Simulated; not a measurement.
**Stability checks on a candidate for BeH₂**

The structure comes from a generated guess, relaxed at this level; another structure or a mixture of phases may lie lower.

Computed with DFT PBE, scalar-relativistic, plane waves, PAW. The final run on the 24-atom cell used 420 eV, a Γ-centred 6×6×2 mesh, 0.02 eV smearing and no spin polarisation.

```cif
data_structure
_symmetry_space_group_name_H-M 'Ama2'
_symmetry_Int_Tables_number 40
_cell_length_a 13.7427
_cell_length_b 7.2109
_cell_length_c 4.0498
_cell_angle_alpha 90.000
_cell_angle_beta 90.000
_cell_angle_gamma 90.000
_cell_volume 401.33
loop_
_atom_site_label
_atom_site_type_symbol
_atom_site_symmetry_multiplicity
_atom_site_Wyckoff_symbol
_atom_site_fract_x
_atom_site_fract_y
_atom_site_fract_z
_atom_site_occupancy
Be1 Be 8 c 0.65582 0.31371 0.00145 1
Be2 Be 8 c 0.90684 0.48854 0.50290 1
H1 H 4 b 0.75000 0.29700 0.85173 1
H2 H 8 c 0.62574 0.15007 0.17425 1
H3 H 8 c 0.65995 0.46003 0.23796 1
H4 H 8 c 0.58740 0.34124 0.73968 1
H5 H 4 a 0.00000 0.00000 0.84870 1
```

Energies over the elements count from the elements' standard structures at the same level (H₂ as a molecule), with no fitted energy shifts.

Task: These tests were run: energy against the elements; phonons on a 2×2×1 q mesh; elastic tensor. What do they show?

Result:

```json
{"test": "energy against the elements", "result": "−0.047 eV/atom"}
{"test": "phonons on a 2×2×1 q mesh", "result": "no imaginary mode on the mesh"}
{"test": "elastic tensor", "result": "least eigenvalue 17 GPa"}
```

It fails none of these tests. Other phases of the system weren't compared here, so this isn't yet thermodynamic stability.

The end has Cc (No. 9) at a tolerance of 0.01 Å; the cell shown is made exact in the group found at 0.02 Å. With hydrogen, zero-point motion can shift formation energies by some tens of meV/atom. The run for the phonons used a 6×6×2 k mesh. The run for the elastic tensor used a 6×6×2 k mesh.

Wall-clock times, where recorded: PBE single point (24 atoms), 8.5 s; PBE cell relaxation (24 atoms), 45 s; PBE elastic-constant run (24 atoms), 16 min; PBE phonon run, 37 min. They ran on one thread of AMD EPYC 7R43 (Zen 3). Launch command: `dft run input.yaml --threads 1 --pin off --max-ram 2560MiB --backend cpu --events-out ev --progress --plain --runs-dir out`. This isn't a like-for-like benchmark. The hosts were shared, and the program was a development build.
